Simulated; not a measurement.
Level of theory: DFT PBE, scalar-relativistic, plane waves, PAW, and for the lanthanide a 4f-in-core norm-conserving potential. Settings: cutoff 690 eV, Γ-centred meshes spaced at most about 0.3 Å⁻¹, and about 0.25 Å⁻¹ or finer for metals (2π included), Gaussian smearing. Spin is collinear.

Each guess is relaxed in cell and atoms at zero pressure, on a coarse mesh first where it starts far from rest and then on a converged one. The steps can't lower the symmetry of the start, but it can rise. Energies are static (0 K, no zero-point motion).

Two unrelaxed guesses for TmCoAu₃:

A. (collinear spin from parallel moments)

```
CELL_PARAMETERS angstrom
4.35869 0.00000 0.00000
0.00000 4.35869 0.00000
0.00000 0.00000 4.35869
ATOMIC_POSITIONS crystal
Tm 0.50000 0.50000 0.50000
Co 0.00000 0.00000 0.00000
Au 0.50000 0.00000 0.50000
Au 0.00000 0.50000 0.50000
Au 0.50000 0.50000 0.00000
```

B. (collinear spin from parallel moments)

```
CELL_PARAMETERS angstrom
4.53544 0.00000 0.00000
0.00000 4.53544 0.00000
0.00000 0.00000 4.53544
ATOMIC_POSITIONS crystal
Tm 0.00000 0.00000 0.00000
Co 0.50000 0.50000 0.50000
Au 0.00000 0.50000 0.50000
Au 0.50000 0.00000 0.50000
Au 0.50000 0.50000 0.00000
```

**Question.** Where do they end, and which end is lower?

**Answer.** B ends lower, by 0.84 eV/atom. A: Pm-3m at 16.6 Å³/atom → Pm-3m (antiperovskite type) at 29.9 Å³/atom; B: Pm-3m at 18.7 Å³/atom → Pm-3m (antiperovskite type) at 21.7 Å³/atom. Counting all near atoms (those within 1.25 times the shortest distance at each site; a plus sign parts nearer from farther groups), the end of A has Tm 6, Co 12+8, Au 2 and the end of B has Tm 12+8, Co 6, Au 2. End of A. Conventional cell: a = 5.305 Å. Tm has 6 Au at 2.65 Å; around Co lie 12 Au at 3.75 Å (long against the sum of covalent radii); Au is surrounded by 2 Tm at 2.65 Å, 4 Co at 3.75 Å and 8 Au at 3.75 Å. End of B. Conventional cell: a = 4.768 Å. Tm is surrounded by 12 Au at 3.37 Å; Co has 6 Au at 2.38 Å; around Au lie 2 Co at 2.38 Å, 4 Tm at 3.37 Å and 8 Au at 3.37 Å.

Ends held by symmetry can be saddle points. Even the lowest of the cells shown lies +0.10 eV/atom against the elements. These runs have no spin–orbit coupling, which can matter for Au. The magnetic state reached may not be the lowest. Some candidate types were left out of the draw beforehand, so a known form may be missing.

The lanthanide is trivalent by construction, without f bands, f moments or other valences. The reference runs of the other elements, and any phases without the lanthanide, used 420 eV, which shifts energies against them by under 10 meV/atom. The lanthanide's reference is the lowest of its hcp, dhcp and fcc cells.
